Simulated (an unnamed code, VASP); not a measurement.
## SnH5: VASP beside the unnamed code

INCAR

```
SYSTEM = SnH5
  ALGO = Normal
  EDIFF = 1E-6
  EDIFFG = -0.04
  ENCUT = 600
  GGA = PE
  IBRION = 2
  ISIF = 3
  ISMEAR = 0
  LASPH = .True.
  LCHARG = .False.
  LREAL = .False.
  LWAVE = .False.
  NELM = 80
  NSW = 90
  PREC = Accurate
  SIGMA = 0.1
```

KPOINTS

```
k-points
0
Gamma
  6 6 4
  0 0 0
```

Contents of POSCAR:

```
SnH5
1.0
    3.8909350100      0.0000000000      0.0000000000
   -1.9454675100      3.3696485600      0.0000000000
    0.0000000000      0.0000000000      5.2817527400
Sn H
1 5
Direct
    0.0000000000      0.0000000000      0.5000000000
    0.6666666700      0.3333333300      0.7959949400
    0.0000000000      0.0000000000      0.0000000000
    0.6666666700      0.3333333300      0.2040050600
    0.3333333300      0.6666666700      0.2040050600
    0.3333333300      0.6666666700      0.7959949400
```

Input for the unnamed code:

```yaml
crystal:
  lattice:
    - [3.89093501, 0.0, 0.0]
    - [-1.94546751, 3.36964856, 0.0]
    - [0.0, 0.0, 5.28175274]
  atoms:
    - { symbol: Sn, position: [0.0, 0.0, 0.5] }
    - { symbol: H, position: [0.66666667, 0.33333333, 0.79599494] }
    - { symbol: H, position: [0.0, 0.0, 0.0] }
    - { symbol: H, position: [0.66666667, 0.33333333, 0.20400506] }
    - { symbol: H, position: [0.33333333, 0.66666667, 0.20400506] }
    - { symbol: H, position: [0.33333333, 0.66666667, 0.79599494] }
basis:
  ecutwfc: 420
kpoints:
  mp_grid: { grid: [6, 6, 4] }
hamiltonian:
  xc: pbe
scf:
  occupations: { method: gaussian, width: 0.1 }
  lower_state_search: "off"
output:
  forces: true
  stress: true
  eigenvalues: true
relax:
  adjacent_minimum: "off"
  f_tol: 0.04
  max_steps: 70
  cell: { stress_tol: 0.4 }
```

Change from the starting cell: species swapped into the BaSn5 type (P6/mmm, No. 191).

Alike in both runs: task relaxation of cell and atoms; functional PBE; k mesh 6 × 6 × 4; occupations gaussian, width 0.1 eV; no spin polarisation.

|  | VASP | unnamed code |
| --- | --- | --- |
| version | VASP 6.6.1 | unnamed code |
| potentials or method | VASP PAW PBE potentials, release 64 (Sn_d, H) | scalar-relativistic, plane waves, PAW |
| plane-wave cutoff (eV) | 600 | 420 |
| valence electrons in the cell | 19 | 19 |

The unnamed code gave:

```
gap on the k mesh at the Fermi level, each at its own relaxed structure (eV) : none
relaxed volume (Å³/atom)                                                     : 9.83
relaxed cell length with the largest relative difference (Å)                 : 4.057
energy change over the relaxation (meV/atom)                                 : -968
```

Q: Which values does VASP return?

A: gap on the k mesh at the Fermi level, each at its own relaxed structure (eV): none; relaxed volume (Å³/atom): 9.71; relaxed cell length with the largest relative difference (Å): 4.018; energy change over the relaxation (meV/atom): -969.

A gap of «none» marks a metal or a gap that the smearing closes.

Caveats: the volume moved by over 15 % (VASP).

Cost of the runs:

|  | VASP | unnamed code |
| --- | --- | --- |
| wall time | not given | 21 s |
| run on | 1 core | 1 thread |
| processor | Intel Xeon Platinum 8259CL (Skylake/Cascade Lake) | Arm Neoverse V2 |
| launch command | `mpirun -np 1 vasp_std > vasp.out` | `dft run input.yaml --threads 1 --pin off --max-ram 2560MiB --backend cpu --events-out ev --progress --plain --runs-dir out` |

Each run was timed once on a shared host, so it is rough. The unnamed code's time covers its whole relaxation, of 16 steps. The unnamed code was a development build.
